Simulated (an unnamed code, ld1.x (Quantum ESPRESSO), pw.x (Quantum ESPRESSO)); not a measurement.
**Sm (Z = 62): does the ultrasoft potential hold in the solid?**

Sm, ultrasoft, made with ld1.x (Quantum ESPRESSO) 7.5 (PBEsol, scalar-relativistic). Core [Kr] 4d10, reference 4f6 5s2 5p6 5d0 6s1.5 6p0.5. Waves: 5s (bound): rcut 2.55, rcutus 2.85 bohr; 6s (bound): rcut 2.55, rcutus 2.85 bohr; 5p (bound): rcut 2.25, rcutus 2.45 bohr; 6p (bound): rcut 2.25, rcutus 2.45 bohr; 5d (bound, empty): rcut 2.15, rcutus 2.65 bohr; 5d channel at 0.2 Ry: rcut 2.15, rcutus 2.65 bohr; 4f (bound): rcut 1.15, rcutus 1.45 bohr; 4f channel at 0.5 Ry: rcut 1.15, rcutus 1.45 bohr. Local part: all-electron potential smoothed inside 1.45 bohr (lloc = -2). Core correction: Bessel-smoothed model core inside 1.05 bohr. Augmentation charge: PSQ, radius 1.10 bohr.

Atomic tests: cutoffs needed: 70 Ry and 110 Ry (the cutoffs (Ry, on a coarse ladder) from which the occupation-weighted sum of valence levels, in a spherical-Bessel basis at the reference potential, stays within 10 and 1 mRy of its value at 400 Ry); ghost test: no extra level below or beside the all-electron valence levels (s, p, d, f tested) (spherical-Bessel basis up to 400 Ry, 20 bohr box); configuration tests: test run stopped at test 4 of 7 (negative rho).

Crystal test: diamond Sm in pw.x 7.5, no spin, 9³ k-points, Fermi–Dirac smearing 0.01 Ry, cutoffs 135/900 Ry. The reference is all-electron LAPW (unnamed code) with the same functional, mesh and smearing; V0 and B0 come from Birch–Murnaghan fits to the pressures at five volumes. Errors are pseudo minus all-electron; Δ is the rms difference of the E(V) curves that follow from these fits, minima aligned, over ±6 % about the mean V0. Mesh and smearing are coarse, so the numbers serve the comparison and aren't converged zero-temperature values; the lattice is a test structure that the element need not adopt. Spin polarisation and strong correlation are left out, which matters for this element.

| V (Å³/atom) | P all-electron (GPa) | P pseudo (GPa) |
| --- | --- | --- |
| 19.041 | 8.15 | 9.84 |
| 19.542 | 3.74 | 5.23 |
| 20.043 | -0.01 | 1.13 |
| 20.544 | -3.19 | -2.44 |
| 21.045 | -5.86 | -5.46 |

All-electron: a0 = 5.433 Å (V0 = 20.04 Å³/atom), B0 = 137.8 GPa.

Pseudopotential: mean pressure error (GPa): +1.09; a0 (Å): 5.446; a0 error (%): +0.26; B0 error (%): +6.1; Δ (meV/atom): 4.9. The largest radius (2.85 bohr) exceeds half the bond length (2.22 bohr), so the spheres overlap, which is one possible source of error among others. Atomic configuration tests: test run stopped at test 4 of 7 (negative rho).

At the middle volume, how do free energy and pressure move when the wave cutoff is lowered (ecutrho held at 900 Ry)?

```tsv
cutoff (Ry)	shift of F (meV/atom)	shift of P (GPa)
61	+220.6	-16.02
81	+66.1	-0.95
108	+3.4	+0.02
```

The run at the middle volume (35 k-points, 14 iterations) took about 4.6 min on one core of a shared host (Neoverse-V1, 32 threads, 247 GiB, load 11).
